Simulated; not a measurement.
**Cu2S: a single-point run**

The task is a single-point run on Cu2S. The structure is shown as the input types it. The cell is built on a prototype (antifluorite) and needn't be the phase found in nature.

Program: an electronic-structure code. Level of theory: density functional or hybrid calculation with the settings of its input, plane waves (as first typed). These are calculated values, not measurements.

6 further runs of the same task are left out: 2 for a known fault of the program, 4 that didn't finish.

**1. The system as given**

It takes space group Fm-3m (No. 225, cubic). Conventional cell: a = 5.529 Å, b = 5.529 Å, c = 5.529 Å, α = 90.00°, β = 90.00°, γ = 90.00°. S (site symmetry m-3m) is surrounded by 8 Cu at 2.39 Å. Cu (site symmetry -43m) is surrounded by 4 S at 2.39 Å.

As a file:

```
CELL_PARAMETERS angstrom
0.00000 2.76458 2.76458
2.76458 0.00000 2.76458
2.76458 2.76458 0.00000
ATOMIC_POSITIONS crystal
S 0.00000 0.00000 0.00000
Cu 0.25000 0.25000 0.25000
Cu 0.75000 0.75000 0.75000
```

**2. The calculation**

The input, input.yaml:

```yaml
crystal:
  lattice:
    - [0.0, 2.7645764526, 2.7645764526]
    - [2.7645764526, 0.0, 2.7645764526]
    - [2.7645764526, 2.7645764526, 0.0]
  atoms:
    - { symbol: S, position: [0.0, 0.0, 0.0] }
    - { symbol: Cu, position: [0.25, 0.25, 0.25] }
    - { symbol: Cu, position: [0.75, 0.75, 0.75] }
kpoints:
  mp_grid: { grid: [6, 6, 6] }
hamiltonian:
  xc: r2scan
scf:
  occupations: { method: gaussian, width: 1.5 }
  n_extra_bands: 4
output:
  forces: true
  stress: true
  eigenvalues: true
```

The run is started by

```console
dft run input.yaml --threads 4 --pin off --max-ram 3686MiB --backend cpu --events-out ev --progress --plain --runs-dir out
```

Q: Will this input give a usable result? If not, why, and what should change?

The program finished normally. Convergence says nothing about whether the input makes sense.

Look at the input: scf.occupations.method is gaussian; scf.occupations.width is 1.5. Occupations are smeared over electronvolts, wider than many features of the bands.

The test: set scf.occupations.method to fermi_dirac and scf.occupations.width to 0.02.

Cost: of two timed runs behind this (inputs of 3 atoms), the shorter took 1.1 s of wall time and the longer 1.2 s, on 4 threads (processor not recorded). Of these: r2SCAN single point, 1.1 s. The program was a development build.
